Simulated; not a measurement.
A run of the program:

The input input.yaml:

```yaml
crystal:
  lattice:
    - [3.17167, 0.0, 0.0]
    - [0.0, 3.17167, 0.0]
    - [0.0, 0.0, 3.17167]
  atoms:
    - { symbol: Ge, position: [0.0, 0.0, 0.0] }
    - { symbol: Pd, position: [0.5, 0.5, 0.5] }
hamiltonian:
  xc: r2scan
  pseudopotentials: { kind: paw }
  hubbard: { sites: [{ species: Pd, l: d, u_eff: 3.0 }] }
kpoints:
  mp_grid: { grid: [8, 8, 8] }
scf:
  occupations: { method: fermi_dirac, width: 0.05 }
  n_extra_bands: 6
output:
  forces: true
  stress: true
  eigenvalues: true
  dos: { projected: true, de: 0.05, nscf_kmesh: { grid: [12, 12, 12] } }
  write_density: true
  write_potential: true
  elf: true
  volumetric_format: npy
```

Potentials or basis: built-in PAW.

Launch:

```sh
$ dft run input.yaml --threads 2 --pin off --max-ram 5632MiB --backend cpu --events-out ev --progress --plain --runs-dir out
```

Hardware: 2 threads of Intel(R) Xeon(R) Platinum 8259CL CPU @ 2.50GHz (Skylake/Cascade Lake) (shared host).

**Question.** How long does it take, and how much memory?

**Answer.** Run time: 5.1 s on 2 threads of Intel(R) Xeon(R) Platinum 8259CL CPU @ 2.50GHz (Skylake/Cascade Lake), with other jobs on the host, peak memory 0.46 GiB. Counts: scf iterations 9, plane waves 799, k points 35, bands 22.
